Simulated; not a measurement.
The calculation used DFT PBE, scalar-relativistic, plane waves, PAW. Settings: cutoff 420 eV, Γ-centred meshes spaced at most about 0.3 Å⁻¹, and about 0.25 Å⁻¹ or finer for metals (2π included), Gaussian smearing. No spin polarisation.

Each guess is relaxed in cell and atoms at zero pressure, on a coarse mesh first where it starts far from rest and then on a converged one. The steps can't lower the symmetry of the start, but it can rise. Energies are static (0 K, no zero-point motion).

Two unrelaxed guesses for Ta4Br:

A.

```
CELL_PARAMETERS angstrom
-1.90288 3.16013 3.64578
1.90288 -3.16013 3.64578
1.90288 3.16013 -3.64578
ATOMIC_POSITIONS crystal
Ta 0.53800 0.34213 0.19587
Ta 0.14626 0.34213 0.80413
Ta 0.85374 0.65787 0.19587
Ta 0.46200 0.65787 0.80413
Br 0.00000 0.00000 0.00000
```

B.

```
CELL_PARAMETERS angstrom
4.68371 0.00000 0.00000
0.00000 4.68371 0.00000
0.00000 0.00000 4.68371
ATOMIC_POSITIONS crystal
Ta 0.50000 0.00000 0.00000
Ta 0.00000 0.50000 0.00000
Ta 0.00000 0.00000 0.50000
Ta 0.00000 0.00000 0.00000
Br 0.50000 0.50000 0.50000
```

Problem. Where do they end, and which end is lower?

Solution. A ends lower, by 0.60 eV/atom. A: Immm at 17.5 Å³/atom → Immm at 22.0 Å³/atom; B: Pm-3m at 20.5 Å³/atom → Pm-3m at 24.8 Å³/atom. Counting Ta atoms around Br (those within 1.25 times the shortest such distance or 1.15 times the sum of covalent radii; a plus sign parts nearer from farther groups; the shortest distance is added where it is long for a bond), the end of A has Br 12 and the end of B has Br 12+8 from 3.5 Å. End of A. Conventional cell: a = 4.823 Å, b = 5.426 Å, c = 8.402 Å. Ta has 5 Ta at 2.69–2.81 Å and 3 Br at 3.10–3.13 Å; Br has 12 Ta at 3.10–3.13 Å. End of B. Conventional cell: a = 4.987 Å. Around Ta on a site of symmetry 4/mmm lie 2 Ta at 2.49 Å, 4 Br at 3.53 Å and 8 Ta at 3.53 Å; Ta on a site of symmetry m-3m has 6 Ta at 2.49 Å; Br is surrounded by 12 Ta at 3.53 Å and 8 Ta at 4.32 Å.

Ends held by symmetry can be saddle points. Neither end is the lowest form computed: that has space group I4/m (No. 87) and lies 0.69 eV/atom below the better end. Even the lowest of the cells shown lies +1.24 eV/atom against the elements. These runs have no spin–orbit coupling, which can matter for Ta. A magnetic state wasn't ruled out in cells without spin, among them Immm, Pm-3m. Some candidate types were left out of the draw beforehand, so a known form may be missing.
